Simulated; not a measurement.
ScTi3N3 (P4/mmm) at 2 levels of theory

One geometry, relaxed with PBE; plane waves with PAW potentials, scalar-relativistic. Collinear spin in the rows r2SCAN; the others have none. Gaps are the least over mesh and band path; pressure is positive in compression.

```
Sc Ti N
1.0
     3.05342    0.00000    0.00000
     0.00000    3.05342    0.00000
     0.00000    0.00000    8.55536
Sc Ti N
1 3 3
Direct
  0.00000 0.00000 0.00000
  0.50000 0.50000 0.75644
  0.00000 0.00000 0.50000
  0.50000 0.50000 0.24356
  0.00000 0.00000 0.73807
  0.50000 0.50000 0.00000
  0.00000 0.00000 0.26193
```

```tsv
level	cutoff (eV)	k mesh	gap (eV)	pressure (GPa)
PBE	420	10×10×4	0	0.0
```

**Question.** What comes out on the same cell with r2SCAN?

**Answer.**
```
 level  cutoff (eV)   k mesh  gap (eV)  pressure (GPa)
r2SCAN          500  10×10×4         0            -2.2
```

The structure comes from a proposed guess; another structure or a mixture of phases may lie lower.

Timing: 4 of the runs behind this (inputs of 7 atoms) needed 66 s to 5.4 min of wall time each, on one thread of Arm Neoverse V1. The hosts were shared, and the program was a development build.
